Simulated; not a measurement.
input.yaml

```yaml
crystal:
  lattice:
    - [0.0, 1.8776226225, 1.8776226225]
    - [1.8776226225, 0.0, 1.8776226225]
    - [1.8776226225, 1.8776226225, 0.0]
  atoms:
    - { symbol: Rh, position: [0.0, 0.0, 0.0] }
hamiltonian:
  xc: lda
  pseudopotentials:
    kind: paw
    paw:
      Rh: "pseudopotentials/Rh.paw"
basis:
  ecutwfc: 420
  fft_grid_basis: typed
kpoints:
  mp_grid: { grid: [5, 5, 5], shift: [0, 0, 0] }
magnetization:
  spin_polarized: false
scf:
  occupations: { method: fermi_dirac, width: 0.1 }
  lower_state_search: "off"
output:
  stress: true
```

Output

```
Warning: the record states the generating functional pbe (its physics header spells it `PBE`), which answers neither for hamiltonian.xc's functional nor for the lda family's — results may be inconsistent (PPs are generated against a specific XC)
Engine: dft, x86_64-unknown-linux-gnu
Pseudopotentials: kind: paw
Pseudopotential: Rh, paw, valence charge 17, recommended cutoff 420 eV (normal) 
Functional definition: SPW92
  exchange = slater_x
  correlation = pw_c
Crystal: 1 atoms, lattice volume = 13.239 Å³
Basis set: ecut = 420 eV, 259 PW (Γ)
Bands: 13, of which v1, the nominal top of the filled ones, is band 9 counted from 1 (8 counted from 0)
Symmetry: 48 space group operations
Space group: Fm-3m (ITA 225), of the structure as read, at distance tolerance 2.4e-5 Å
k-points: 10 of 125
Non-local potential: Rh, projectors of the file, l = 0: 3, l = 1: 2, l = 2: 2, l = 3: 1
PAW form: soft (Blöchl's): semilocal exchange-correlation on the pseudo side does not see the compensation charge
PAW frozen core: Rh, regenerated for the run's functional, and the local potential with it (the file was generated under x = pbe(κ = 0.804, μ = 0.2195149727645171), c = pbe(β = 0.06672455060314922))
PAW one-centre angular grid: Rh, 590 points (default); XC on 64 Gauss nodes
Initial density: superposition of atomic densities (neutral atoms: chi_scale 0, normalization atom), corrected by the library's trained network
Initial wavefunctions: pseudopotential atomic-orbital guess
Functional: x = slater, c = lda
SCF iter   1: F=—  HF=-6278.530245 eV  |F-HF|=—  |Δ(HF+E_count)|=         —  Δρ=8.35e-3  dr2=3.01e-3  ethr=1.77e-3  ⟨swp⟩=4.7  Hψ=716  notcnv=0
SCF iter   2: F=—  HF=-6278.529621 eV  |F-HF|=—  |Δ(HF+E_count)|=   6.24e-4  Δρ=3.99e-3  dr2=4.35e-4  ethr=1.77e-5  ⟨swp⟩=2.2  Hψ=251  notcnv=0
SCF iter   3: F=—  HF=-6278.529562 eV  |F-HF|=—  |Δ(HF+E_count)|=   5.91e-5  Δρ=1.82e-3  dr2=6.88e-5  ethr=2.56e-6  ⟨swp⟩=2.5  Hψ=219  notcnv=0
SCF iter   4: F=—  HF=-6278.529558 eV  |F-HF|=—  |Δ(HF+E_count)|=   4.21e-6  Δρ=3.86e-4  dr2=2.92e-6  ethr=4.05e-7  ⟨swp⟩=1.1  Hψ=131  notcnv=0
iter 5 did not close the SCF: its close was put off for the readings that it lacked (scf_convergence_deferred on its scf_iter line)
SCF iter   5: F=-6278.529558 eV  HF=-6278.529558 eV  |F-HF|=7.18e-9  |Δ(HF+E_count)|=   5.56e-7  Δρ=4.32e-5  dr2=5.10e-8  ethr=1.72e-8  ⟨swp⟩=1.9  Hψ=139  notcnv=0
SCF iter   6: F=-6278.529558 eV  HF=-6278.529558 eV  |F-HF|=6.73e-11  |Δ(HF+E_count)|=   9.61e-9  Δρ=3.52e-6  dr2=3.10e-10  ethr=3.00e-10  ⟨swp⟩=2.5  Hψ=445  notcnv=0
SCF 1 converged in 6 iterations: F = -6278.529558 eV  dr2 = 3.10e-10
SCF converged after 6 iterations
Free energy (F): -6278.529558 eV
Harris-Foulkes:  -6278.529558 eV  (|F-HF|=6.73e-11)
Internal energy: -6278.447691 eV  (E = F + TS)
E sigma→0 (E₀):  -6278.488625 eV
Entropy (-TS):   -0.081867 eV (-81.867 meV/atom)
Fermi energy:    23.456229 eV
--- Per-component energies (eV) ---
  E_band       = -72.966440
  E_kinetic    = 575.101079
  E_local      = -1522.792708  (includes V_loc(G=0)·N_el)
  E_nonlocal   = 360.620610
  E_hartree    = 533.648935
  E_xc         = -221.188747
  E_vxc        = -278.912024  (∫ρ·V_xc dr)
  E_paw        = -3464.027818  (= ΣΔE_a)
  E_vpaw       = -274.282726  (= ΣTr[D̂ρ^β])
  E_aug_tail   = 0.000725  (compensation charges beyond the density's cutoff)
  E_ewald      = -2540.432250
  E_core_change = 0.622482  (= ΣΔE_core)
  E_smearing   = -0.081867  (= −TS)
  E_closure    = 0.000000  (closes the sum)
  Σ components = -6278.529558   (vs F -6278.529558, Δ=0.00e0)
--- Stress (GPa, compression-positive) ---
        3.241145      -0.000000       0.000000
        0.000000       3.241145       0.000000
       -0.000000       0.000000       3.241145
  P = ⅓ Tr σ = 3.2411 GPa (32.411 kbar)
```

Launched by

```sh
dft run input.yaml --threads 2 --pin off --max-ram 5120MiB --backend cpu --events-out ev --progress --plain --runs-dir out
```

On 2 threads of Intel(R) Xeon(R) Platinum 8259CL CPU @ 2.50GHz (Skylake/Cascade Lake) (shared host) this took about 0.4 s of wall time and 0.51 s of CPU time, with 0.31 GiB at the peak.
